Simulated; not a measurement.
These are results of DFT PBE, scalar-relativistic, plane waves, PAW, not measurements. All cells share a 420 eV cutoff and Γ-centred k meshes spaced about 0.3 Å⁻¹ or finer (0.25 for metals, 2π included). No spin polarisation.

Temperature and zero-point effects are left out.

Two forms of Si5As3 were relaxed alike.

A.

```
Si As
1.0
     5.62341    0.00000    0.00000
     0.00000    5.62341    0.00000
     0.00000    0.00000    5.62341
Si As
5 3
Cartesian
  0.0000 0.0000 0.0000
  1.3618 4.2616 4.2616
  4.2616 4.2616 1.3618
  4.2616 1.3618 4.2616
  1.3618 1.3618 1.3618
  2.8117 0.0000 2.8117
  0.0000 2.8117 2.8117
  2.8117 2.8117 0.0000
```

B.

```
Si As
1.0
     3.75057    0.00000    0.00000
    -1.87528    3.24809    0.00000
     0.00000    0.00000   32.15896
Si As
10 6
Cartesian
  0.0000 0.0000 1.1687
  0.0000 0.0000 30.9903
  0.0000 0.0000 9.8176
  0.0000 2.1654 10.6524
  0.0000 2.1654 13.0037
  0.0000 0.0000 7.4662
  0.0000 0.0000 22.3414
  1.8753 1.0827 21.5065
  1.8753 1.0827 19.1553
  0.0000 0.0000 24.6927
  1.8753 1.0827 29.9160
  0.0000 2.1654 2.2430
  1.8753 1.0827 6.3863
  1.8753 1.0827 14.0838
  0.0000 2.1654 25.7727
  0.0000 2.1654 18.0752
```

Problem. Which would you expect to be lower, and how large is the difference?

Solution. B is lower, by 0.30 eV/atom. A has Si and As ordered on diamond sites, space group P-43m (No. 215), 22.2 Å³/atom and no gap on its mesh; B has space group P-3m1 (No. 164), 24.5 Å³/atom and a gap of 1.03 eV. Counting As atoms around Si (those within 1.25 times the shortest such distance or 1.15 times the sum of covalent radii, 1.27 where that leaves under three; a plus sign parts nearer from farther groups; the shortest distance is added where it exceeds 1.18 times the sum of covalent radii; a slash parts the counts of unlike sites), A has Si 3/12 from 4.0 Å and B has Si 3/3+3 from 4.1 Å. A holds Si–Si units of three or more atoms (shortest 2.36 Å); B holds Si–Si nets (shortest 2.32 Å). In A, around Si on a site of symmetry -43m lie 4 Si at 2.36 Å; around Si on a site of symmetry 3m lie 1 Si at 2.36 Å and 3 As at 2.46 Å; As is surrounded by 4 Si at 2.46 Å. In B, Si on its first site has 1 Si at 2.34 Å and 3 As at 2.42 Å; around Si on its second site lie 4 Si at 2.32–2.35 Å; As on its first site has 3 Si at 2.42 Å; 5 more sites not described. Both come from trial cells of a structure search.

No dispersion correction is applied, so the spacing and binding between layers, chains or molecules are poorly described (P-3m1), and this can change margins and order among such cells. Kohn–Sham gaps at this level usually fall short of measured ones. In P-43m an odd number of electrons in the primitive cell allows no gap without spin; a larger cell or a magnetic state could open one. With atoms moved at random, B came back. A had no clear such test and can be a saddle point.

Wall times, where recorded: PBE cell relaxation (2 runs, 8 to 16 atoms), 57 s to 6.4 min each on one thread; PBE phonon run, 33 min on 3 threads. They ran on Intel Xeon Platinum 8259CL (Skylake/Cascade Lake). Launch command of the longest: `dft run input.yaml --threads 3 --pin off --max-ram 7680MiB --backend cpu --events-out ev --progress --plain --runs-dir out`. Each time covers all that its run computed. The hosts were shared, so the times are rough. The program was a development build.
